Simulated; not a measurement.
**Structure relaxation of Ba₃N**

All numbers below come from DFT PBE, scalar-relativistic, plane waves, PAW. Cutoff 420 eV, Γ-centred k mesh, Gaussian smearing, no spin polarisation in the final step.

Ba₃N was placed on the Na3As structure type (P6_3/mmc, No. 194), with N in place of As, Ba in place of Na, at a guessed volume.

```
CELL_PARAMETERS angstrom
6.43411 0.00000 0.00000
-3.21706 5.57210 0.00000
0.00000 0.00000 11.24055
ATOMIC_POSITIONS crystal
Ba 0.00000 0.00000 0.25000
Ba 0.00000 0.00000 0.75000
Ba 0.33333 0.66667 0.58330
Ba 0.66667 0.33333 0.08330
Ba 0.33333 0.66667 0.91670
Ba 0.66667 0.33333 0.41670
N 0.33333 0.66667 0.25000
N 0.66667 0.33333 0.75000
```

Cell and atoms relax at zero pressure; the relaxation can't lower the symmetry of the start. After a coarse first stage the cell is made exact in the group found at 0.06 Å.

The zero of energy is the elements' standard structures at the same level (N₂ as a molecule); no fitted shifts are applied.

Task: Describe the relaxed structure.

Result: It keeps P6_3/mmc (No. 194), but not the shape of the type it started on. Conventional cell: a = 6.723 Å, c = 9.379 Å. Ba on Wyckoff site b (2 atoms of the primitive cell) has 3 N at 3.88 Å; around Ba on Wyckoff site f (4 atoms of the primitive cell) lie 1 N at 2.30 Å; N is coordinated by 2 Ba at 2.30 Å.

```
Ba N
1.0
     6.72253    0.00000    0.00000
    -3.36126    5.82188    0.00000
     0.00000    0.00000    9.37869
Ba N
6 2
Direct
  0.00000 0.00000 0.25000
  0.00000 0.00000 0.75000
  0.33333 0.66667 0.49474
  0.66667 0.33333 0.99474
  0.33333 0.66667 0.00526
  0.66667 0.33333 0.50526
  0.33333 0.66667 0.25000
  0.66667 0.33333 0.75000
```

Task: What are its volume, energy, density and gap?

Result: The volume per atom is 45.88 Å³, the density is 3.85 g/cm³ and the energy over the elements is 0.13 eV/atom. The gap on the 6×6×4 mesh is 0 eV (a metal).

The final run used a 6×6×4 mesh on its 8-atom cell and 0.10 eV smearing. The k mesh leaves about 4 meV/atom of noise in metals. Symmetry constrained the relaxation, so the result can be a saddle point. The steps took of the order of 8 core-minutes in all.